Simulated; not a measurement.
The calculation used an electronic-structure code, DFT PBE, scalar-relativistic, plane waves, PAW. Settings: cutoff 420 eV, Γ-centred meshes spaced at most about 0.3 Å⁻¹, and about 0.25 Å⁻¹ or finer for metals (2π included), Gaussian smearing. No spin polarisation in the final relaxations.

Temperature and zero-point effects are left out. All come from trial cells, and lower structures may exist.

Problem. These unrelaxed guesses for SbO4 are each relaxed within their symmetry. Order them by the energy at which they end, lowest first.
A.

```
Sb O
1.0
     3.96743    0.00000    0.00000
    -1.98371    3.43589    0.00000
     0.00000    0.00000    5.06008
Sb O
1 4
Direct
  0.00000 0.00000 0.00000
  0.33333 0.66667 0.66439
  0.33333 0.66667 0.33561
  0.66667 0.33333 0.33561
  0.66667 0.33333 0.66439
```

B.

```
Sb O
1.0
    -1.96273    1.96273    3.73906
     1.96273   -1.96273    3.73906
     1.96273    1.96273   -3.73906
Sb O
1 4
Direct
  0.00000 0.00000 0.00000
  0.75561 0.75561 0.00000
  0.50000 0.00000 0.50000
  0.00000 0.50000 0.50000
  0.24439 0.24439 0.00000
```

C.

```
Sb O
1.0
     4.33419    0.00000    0.00000
     0.00000    4.33419    0.00000
     0.00000    0.00000    4.33419
Sb O
1 4
Direct
  0.00000 0.00000 0.00000
  0.24378 0.75622 0.75622
  0.75622 0.24378 0.75622
  0.75622 0.75622 0.24378
  0.24378 0.24378 0.24378
```

D.

```
Sb O
1.0
    -2.77386    2.77386    2.77386
     2.77386   -2.77386    2.77386
     2.77386    2.77386   -2.77386
Sb O
1 4
Direct
  0.00000 0.00000 0.00000
  0.34400 0.34400 0.34400
  0.65600 0.00000 0.00000
  0.00000 0.00000 0.65600
  0.00000 0.65600 0.00000
```

Solution. A (ends in P6/mmm, 0 meV/atom), B (ends in I4/mmm, 84 meV/atom), D (ends in I-43m, 134 meV/atom), C (ends in P-43m, 0.34 eV/atom). Even the lowest end lies +0.05 eV/atom against the elements.

No dispersion correction is applied, so the spacing and binding between layers, chains or molecules are poorly described (I4/mmm, P-43m), and this can change margins and order among such cells. Spin–orbit coupling, which can matter for Sb, is left out. In P6/mmm, I4/mmm, I-43m, P-43m an odd number of electrons in the primitive cell allows no gap without spin; a larger cell or a magnetic state could open one. A magnetic state wasn't ruled out in cells without spin, among them I4/mmm, I-43m, P-43m. Cells relaxed within their symmetry can be saddle points. Some types were kept out of the candidates beforehand, so the set may lack a known form.

Cost: 4 of the runs behind this (PBE cell relaxation; inputs of 5 atoms) took 15 to 89 s of wall time each, on one thread of Intel Xeon Platinum 8488C (Sapphire Rapids). Launch command: `dft run input.yaml --threads 1 --pin off --max-ram 2560MiB --backend cpu --events-out ev --progress --plain --runs-dir out`. The hosts were shared with other jobs. The program was a development build.
